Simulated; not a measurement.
**Pressure against volume in Zr2Zn2N**

It was reached by relaxing an invented guess, and it needn't be the stable form of this composition.

Theory: DFT PBE, scalar-relativistic, plane waves, PAW. Plane waves to 420 eV, a 12×12×4 mesh through Γ for the 5-atom cell and 0.10 eV Gaussian smearing; no spin polarisation.

```
Zr Zn N
1.0
     3.26320    0.00000    0.00000
    -1.63160    2.82601    0.00000
     0.00000    0.00000    8.88676
Zr Zn N
2 2 1
Cartesian
  0.0000 1.8840 1.2552
  1.6316 0.9420 7.6316
  0.0000 1.8840 5.3950
  1.6316 0.9420 3.4917
  0.0000 0.0000 0.0000
```

The cell was set to several volumes, with shape and atoms relaxed at each where symmetry leaves them free. Pressure is positive in compression, and energies count from the lowest row. No row has a gap on its mesh.

```tsv
row	V (Å³/atom)	P (GPa)	ΔE (meV/atom)
1	14.424	19.28	104.6
2	14.915	?	?
3	15.407	7.97	23.0
4	15.899	3.63	5.4
5	16.390	0.00	0.0
6	16.882	-3.05	4.9
7	17.374	-5.57	18.3
8	18.029	-8.18	46.8
```

Task: Find B = −V·ΔP/ΔV from rows 4 and 6 and from rows 1 and 3, and from the two its slope B′ and its value B0 at zero pressure.

Result: Rows 4 and 6 give −(15.899 + 16.882)/2 × (-3.05 − (3.63))/(16.882 − 15.899) = 111.4 GPa at a mean pressure of 0.29 GPa. Rows 1 and 3 give −(14.424 + 15.407)/2 × (7.97 − (19.28))/(15.407 − 14.424) = 171.6 GPa at a mean pressure of 13.62 GPa. So B′ = (171.6 − 111.4)/(13.62 − (0.29)) = 4.52 and B0 = 111.4 − 4.52 × (0.29) = 110.1 GPa. A third-order Birch–Murnaghan fit to all the energies gives B0 = 110.3 GPa and B′ = 4.9.

Task: Estimate the pressure and energy of row 2.

Result: From row 5, V0 = 16.390 × (1 + (0.00)/110.1) = 16.390 Å³/atom. Murnaghan's form P = (B0/B′)·[(V0/V)^B′ − 1] gives (110.1/4.52) × [(16.390/14.915)^4.52 − 1] = 12.95 GPa; the computed pressure is 13.14 GPa, so the estimate is off by -0.19 GPa. The work of compression from row 3, with the mean of the two pressures, gives ΔE = 23.0 + (12.95 + 7.97)/2 × (15.407 − 14.915)/160.2 × 1000 = 55.1 meV/atom (1 eV/Å³ = 160.2 GPa); the computed value is 55.2 meV/atom.

All volumes keep the k mesh of the relaxed cell. A later test with randomly moved atoms came back to the same energy, though modes that don't fit the test's cell weren't probed.

Wall time of the runs with 5 atoms in the input, where recorded: PBE cell relaxation (2 runs), 9.4 to 35 s each; PBE fixed-volume relaxation (7 runs), 21 to 30 s each. They ran on one thread of Intel Xeon 6975P-C (Granite Rapids). Launch command: `dft run input.yaml --threads 1 --pin off --max-ram 2560MiB --backend cpu --events-out ev --progress --plain --runs-dir out`. The times give a sense of scale, and aren't a controlled comparison. The hosts were shared, so the times are rough. The program was a development build.
